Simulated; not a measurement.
MgZnO2: from a guess to a relaxed structure

These are results of an electronic-structure code, DFT PBE, scalar-relativistic, plane waves, PAW, not measurements. Cutoff 420 eV, Gaussian smearing, Γ-centred meshes. Cell and atoms relax on a converged mesh. In metals the finer mesh still leaves noise of several meV/atom or more. The steps can't lower the symmetry of their start. No spin polarisation.

The guess for MgZnO2 was made by a generator: perovskite family, infinite layers (P4/mmm, No. 123) (A site Mg; B site Zn; X site O). Its size is a rough estimate.

```xyz
4
Lattice="4.0396 0.0000 0.0000 0.0000 4.0396 0.0000 0.0000 0.0000 2.4987" Properties=species:S:1:pos:R:3 pbc="T T T"
Mg    2.0198    2.0198    1.2494
Zn    0.0000    0.0000    0.0000
O     2.0198    0.0000    0.0000
O     0.0000    2.0198    0.0000
```

Formation energies are uncorrected and refer to the elements' standard structures at the same level (O₂ as a molecule).

Question: Which structure results?

Answer: The symmetry stays P4/mmm (No. 123). The volume per atom grows by 8.6 %, from 10.2 to 11.1 Å³. The shortest distance goes from 2.02 Å (Zn–O) to 1.95 Å (Zn–O). The ratio c/a of the conventional cell changes by a factor of 1.21. The energy falls by about 0.28 eV/atom (the start's value is from the coarse mesh). Conventional cell: a = 3.894 Å, c = 2.920 Å. Mg has 8 O at 2.43 Å; around Zn lie 4 O at 1.95 Å; O has 2 Zn at 1.95 Å and 4 Mg at 2.43 Å.

```yaml
crystal:
  lattice:
    - [3.89362, 0.00000, 0.00000]
    - [0.00000, 3.89362, 0.00000]
    - [0.00000, 0.00000, 2.92002]
  atoms:
    - { symbol: Mg, position: [0.50000, 0.50000, 0.50000] }
    - { symbol: Zn, position: [0.00000, 0.00000, 0.00000] }
    - { symbol: O, position: [0.50000, 0.00000, 0.00000] }
    - { symbol: O, position: [0.00000, 0.50000, 0.00000] }
```

Question: How does it come out in energy, and is it a metal?

Answer: The energy over the elements is −1.51 eV/atom. The gap on the 12×12×16 mesh of the 4-atom cell is 0 eV (a metal).

It lies below the elements, which doesn't yet make it stable against other compounds or structures.

The last run used Gaussian smearing of 0.10 eV. The zero gap may come from the functional, which often closes small gaps. A structure relaxed within its symmetry needn't be a true minimum.

Wall-clock times with 4 atoms in the input, where recorded: PBE single point, 1.2 s; PBE cell relaxation (2 runs), 29 s to 2.8 min each. They ran on one thread of Arm Neoverse V2. Launch command: `dft run input.yaml --threads 1 --pin off --max-ram 2048MiB --backend cpu --events-out ev --progress --plain --runs-dir out`. Each time covers all that its run computed. The hosts were shared, and the program was a development build.
